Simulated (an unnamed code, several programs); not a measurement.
AgTaO₃ built on the LiNbO3 prototype, relaxed with r2SCAN in the unnamed code (plane waves, PAW): it is trigonal, R3c (No. 161); conventional cell a = 5.522 Å, c = 13.764 Å, 12.12 Å³ an atom. Around Ag lie 3 O at 2.44 Å; around Ta lie 6 O at 1.97–2.01 Å; around O lie 2 Ta at 1.97–2.01 Å and 1 Ag at 2.44 Å. The cell was then scaled with its shape and fractional coordinates held, which makes it stiffer than a relaxed compression. These are computed values for a spin-unpolarised cell that may be hypothetical; none is a measurement.

| V (Å³/atom) | E (meV/atom) |
| --- | --- |
| 11.389 | 35.42 |
| 12.116 | 0.00 |
| 12.480 | 7.49 |
| 12.843 | 28.44 |

Question: Pass a cubic E = c₀ + c₁u + c₂u² + c₃u³, with u = V − 12.207 Å³, through these points.

Answer: c₀ = 0.47, c₁ = +10.502, c₂ = 58.078, c₃ = -8.5527 (meV and Å³).

Question: Where is the minimum, and what bulk modulus follows?

Answer: dE/du = 0 at u = -0.089, so V₀ = 12.12 Å³. B = V₀ d²E/dV² = 12.12 × (2c₂ + 6c₃u) = 12.12 × 120.707 = 1463 meV/Å³, and 1 meV/Å³ is 0.16022 GPa: 234 GPa. A third-order Birch-Murnaghan fit to all five points gives 12.12 Å³ and 232 GPa.

Question: Predict the energy and the pressure at the withheld volume, 11.753 Å³.

Answer: With u = -0.454: E ≈ 8.47 meV and P = −dE/dV ≈ +7.61 GPa. The run gives 8.38 meV and, from its stress, +7.58 GPa.

Cost: 5 of the runs behind this (r2SCAN single point; inputs of 10 atoms) took 20 to 24 s of wall time each (median 21 s), on 2 threads of Arm Neoverse V1. Launch command: `dft run input.yaml --threads 2 --pin off --max-ram 3686MiB --backend cpu --events-out ev --progress --plain --runs-dir out`. The hosts were shared with other jobs. The unnamed code was a development build.
